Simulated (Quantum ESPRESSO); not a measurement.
Something may be wrong with this Quantum ESPRESSO 7.5 calculation of TbSe.

Contents of pw.in:

```
&CONTROL
  calculation = 'scf'
  prefix = 'pwscf'
  outdir = './tmp'
  pseudo_dir = './pseudo'
  tprnfor = .true.
  disk_io = 'low'
/
&SYSTEM
  ibrav = 0
  nat = 2
  ntyp = 2
  ecutwfc = 275
  ecutrho = 2200
  nbnd = 22
  input_dft = 'pz'
  occupations = 'smearing'
  smearing = 'gaussian'
  degauss = 0.00367493
  nspin = 2
  starting_magnetization(1) = 0.3158
  starting_magnetization(2) = 0
  nosym = .true.
/
&ELECTRONS
  conv_thr = 8d-08
  electron_maxstep = 75
  mixing_beta = 0.3
  mixing_ndim = 12
/
ATOMIC_SPECIES
Tb   158.9254 Tb.paw.z_19.atompaw.wentzcovitch.v1.2.upf
Se    78.9710 Se_pbe_v1.uspp.F.UPF
CELL_PARAMETERS angstrom
   0.0000000000    2.8705016000    2.8705016000
   2.8705016000    0.0000000000    2.8705016000
   2.8705016000    2.8705016000    0.0000000000
ATOMIC_POSITIONS crystal
Tb     0.5000000000    0.5000000000    0.5000000000
Se     0.0000000000    0.0000000000    0.0000000000
K_POINTS automatic
2 2 2 0 0 0
HUBBARD {ortho-atomic}
U Tb-4f 6.0
```

Potentials or basis: SSSP 1.3 efficiency PBE.

Run with:

```console
$ OMP_NUM_THREADS=1 pw.x -in pw.in > pw.out
```

pw.out:

```text
This program is part of the open-source Quantum ESPRESSO suite
     for quantum simulation of materials; please cite
         "P. Giannozzi et al., J. Phys.:Condens. Matter 21 395502 (2009);
         "P. Giannozzi et al., J. Phys.:Condens. Matter 29 465901 (2017);
         "P. Giannozzi et al., J. Chem. Phys. 152 154105 (2020);
     in publications or presentations arising from this work. More details at

     file Tb.paw.z_19.atompaw.wentzcovitch.v1.2.upf: wavefunction(s)  6S 0P 5D 0D 4F 0F renormalized

     IMPORTANT: XC functional enforced from input :
     Exchange-correlation= PZ
                           (   1   1   0   0   0   0   0)
     Any further DFT definition will be discarded
     Please, verify this is what you really want

     G-vector sticks info
     --------------------
     sticks:   dense  smooth     PW     G-vecs:    dense   smooth      PW
     Sum        8947    4471   1189               556137   196801   27317

     Using Slab Decomposition

[... 172 lines left out ...]
      -0.197  0.392 -0.413  0.614  0.011 -0.510 -0.002
       0.007  0.002 -0.002  0.119  0.979  0.165 -0.008
      -0.003 -0.006 -0.000  0.001 -0.008  0.001 -1.000
      -0.352  0.426  0.574  0.380 -0.120  0.454 -0.000
      -0.266  0.518 -0.546 -0.464 -0.009  0.384 -0.002
     occupation matrix ns (before diag.):
       0.987  0.000  0.000  0.000 -0.000 -0.000 -0.000
       0.000  0.991 -0.000 -0.000 -0.000  0.003  0.000
       0.000 -0.000  0.991 -0.000  0.000 -0.000 -0.003
       0.000 -0.000 -0.000  0.993  0.000  0.000  0.000
      -0.000 -0.000  0.000  0.000  0.998  0.000  0.000
[... 7 lines left out ...]
      -0.405  0.345 -0.055  0.492 -0.244  0.326 -0.553
       0.469 -0.509 -0.098  0.599 -0.287  0.223  0.139
       0.358  0.230  0.772  0.024  0.249  0.396 -0.051
       0.427  0.626 -0.504  0.193  0.303  0.056  0.199
      -0.408  0.233  0.180  0.184 -0.266  0.140  0.789
      -0.102  0.011  0.270  0.560  0.347 -0.694 -0.008
     occupation matrix ns (before diag.):
       0.136 -0.034 -0.050 -0.094 -0.035 -0.068  0.143
      -0.034  0.256  0.002  0.082 -0.057 -0.231 -0.114
      -0.050  0.002  0.059  0.038  0.021  0.088 -0.080
      -0.094  0.082  0.038  0.101  0.007  0.003 -0.138
      -0.035 -0.057  0.021  0.007  0.042  0.094 -0.015
      -0.068 -0.231  0.088  0.003  0.094  0.395 -0.057
       0.143 -0.114 -0.080 -0.138 -0.015 -0.057  0.276

     Number of occupied Hubbard levels =    8.2023

     Threshold (ethr) on eigenvalues was too large:
     Diagonalizing with lowered threshold

     Davidson diagonalization with overlap
     ethr =  8.19E-04,  avg # of iterations =  1.9

     total energy              =    -756.62881478 Ry
     estimated scf accuracy    <       0.20021487 Ry
[... 34 lines left out ...]
     iteration #  5     ecut=   275.00 Ry     beta= 0.30
     Davidson diagonalization with overlap
     ethr =  3.56E-04,  avg # of iterations =  1.0
```

**Question.** Diagnose the run.

**Answer.** The calculation hadn't finished when its time ran out. The input holds a flaw that was put in on purpose: cutoff typed in eV where Ry is read (ecut_scale = 5; k = 2 × 2 × 2).

The Quantum ESPRESSO run behind this (2 atoms in its input) was stopped at its time limit after 3.3 min of wall time on one thread of Arm Neoverse V2. The host was shared, so the time is rough.
